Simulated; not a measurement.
All numbers below come from an electronic-structure code, DFT PBE, scalar-relativistic, plane waves, PAW. All cells share a 420 eV cutoff and Γ-centred k meshes spaced at most about 0.3 Å⁻¹ (about 0.25 or finer for metals, 2π included). No spin polarisation in the final relaxations.

These are static total energies at zero pressure. All come from trial cells, and lower structures may exist.

**Question.** Which of these relaxed structures of In2GeS is the lowest in energy?
A. Space group P4/mmm (No. 123), tetragonal, a = 5.496 Å, c = 3.085 Å. In has 2 Ge at 2.75 Å, 2 In at 3.08 Å and 4 S at 3.15 Å; Ge is surrounded by 4 In at 2.75 Å and 2 Ge at 3.08 Å; S is surrounded by 2 S at 3.08 Å and 8 In at 3.15 Å.
B. Space group P4/mmm (No. 123), tetragonal, a = 4.044 Å, c = 5.678 Å. In on its first site has 2 Ge at 2.84 Å and 4 S at 2.86 Å; In on its second site has 2 S at 2.84 Å and 4 Ge at 2.86 Å; around Ge lie 6 In at 2.84–2.86 Å; S has 6 In at 2.84–2.86 Å.
C. Space group P4/mmm (No. 123), tetragonal, a = 5.035 Å, c = 3.535 Å. Around In lie 4 Ge at 3.08 Å, 4 S at 3.08 Å and 6 In at 3.53–3.56 Å; Ge has 8 In at 3.08 Å, 2 Ge at 3.53 Å and 4 S at 3.56 Å; around S lie 8 In at 3.08 Å, 2 S at 3.53 Å and 4 Ge at 3.56 Å.
D. Space group P4/mmm (No. 123), tetragonal, a = 4.095 Å, c = 5.796 Å. In on its first site has 4 In at 2.90 Å and 2 Ge at 2.90 Å; In on its second site is surrounded by 4 In at 2.90 Å and 2 S at 2.90 Å; Ge is surrounded by 4 S at 2.90 Å and 2 In at 2.90 Å; S is surrounded by 4 Ge at 2.90 Å and 2 In at 2.90 Å.

**Answer.** B. It has space group P4/mmm (No. 123); the next, D, with space group P4/mmm (No. 123), lies 171 meV/atom higher. Counting Ge or S atoms around In (for each partner element, those within 1.25 times its shortest distance or 1.15 times the sum of covalent radii, where it is the nearest in units of that sum or under 1.3), the lowest has In 6 and the next has In 2.

Cells relaxed within their symmetry can be saddle points. Some structure types and database cells were kept out of the candidates from the start, so a known form may be missing.

Timing: 4 of the runs behind this (PBE cell relaxation; inputs of 4 atoms) needed 1.8 to 2.8 min of wall time each, on one thread of Arm Neoverse V2. Launch command: `dft run input.yaml --threads 1 --pin off --max-ram 2560MiB --backend cpu --events-out ev --progress --plain --runs-dir out`. The hosts were shared with other jobs. The program was a development build.
